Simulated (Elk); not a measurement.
# Turning relativity up and down in Pb (fcc type)

```
CELL_PARAMETERS angstrom
0.00000 2.43766 2.43766
2.43766 0.00000 2.43766
2.43766 2.43766 0.00000
ATOMIC_POSITIONS crystal
Pb 0.00000 0.00000 0.00000
```

The cell is held at a set volume and isn't relaxed, so it needn't be at zero pressure.

Computed with Elk 11.2.3 (with local patches); functional LDA, scalar-relativistic. Settings: a Γ-centred 15×15×15 k mesh, Fermi–Dirac smearing of 0.082 eV, R·Kmax = 7.5, lmax = 8, sphere radii Pb 2.60 bohr, no spin polarisation. Methods: all-electron APW+lo with Dirac cores.

Spin–orbit coupling is left out of the bands (the Dirac cores keep it), which matters for the heavy atoms. Elk's basis wasn't converged run by run.

The speed of light is multiplied by the factor in the first column at a fixed cell: 100 is the non-relativistic limit, and factors under 1 make relativity stronger than in nature. Core levels are depths below the Fermi level (valence top where gapped). The bcc partner has the same volume and radius and a 14×14×14 mesh; energies are extrapolated to zero smearing.

```json
{"c/c0": "0.9", "Pb 5s (eV)": "149.4", "Pb 5p splitting (eV)": "30.30", "E(fcc) − E(bcc) (meV/atom)": "-56.7", "sphere electrons − Z, Pb": "-2.027"}
{"c/c0": "1", "Pb 5s (eV)": "139.6", "Pb 5p splitting (eV)": "22.59", "E(fcc) − E(bcc) (meV/atom)": "-44.6", "sphere electrons − Z, Pb": "-2.091"}
{"c/c0": "2", "Pb 5s (eV)": "116.1", "Pb 5p splitting (eV)": "4.50", "E(fcc) − E(bcc) (meV/atom)": "16.1", "sphere electrons − Z, Pb": "-2.293"}
{"c/c0": "5", "Pb 5s (eV)": "111.0", "Pb 5p splitting (eV)": "0.68", "E(fcc) − E(bcc) (meV/atom)": "35.2", "sphere electrons − Z, Pb": "-2.348"}
{"c/c0": "100", "Pb 5s (eV)": "110.1", "Pb 5p splitting (eV)": "0.00", "E(fcc) − E(bcc) (meV/atom)": "38.2", "sphere electrons − Z, Pb": "?"}
```

Problem. Fill in "sphere electrons − Z, Pb" for the row "100".

Solution. -2.359.

Problem. How does the Pb 5p splitting scale with c?

Solution. From c/c0 = 0.9 to 5 it falls from 30.30 to 0.68 eV, a power of c^-2.21. First-order theory gives c^−2; the excess comes from higher orders in (Z/c)², which pull the p1/2 state in.

Time and hardware: 10 timed runs behind this took 18 to 25 s of wall time each (median 21 s), on one thread of Arm Neoverse V2. Launch command: `OMP_NUM_THREADS=1 elk`. The hosts were shared with other jobs, which can slow a run.
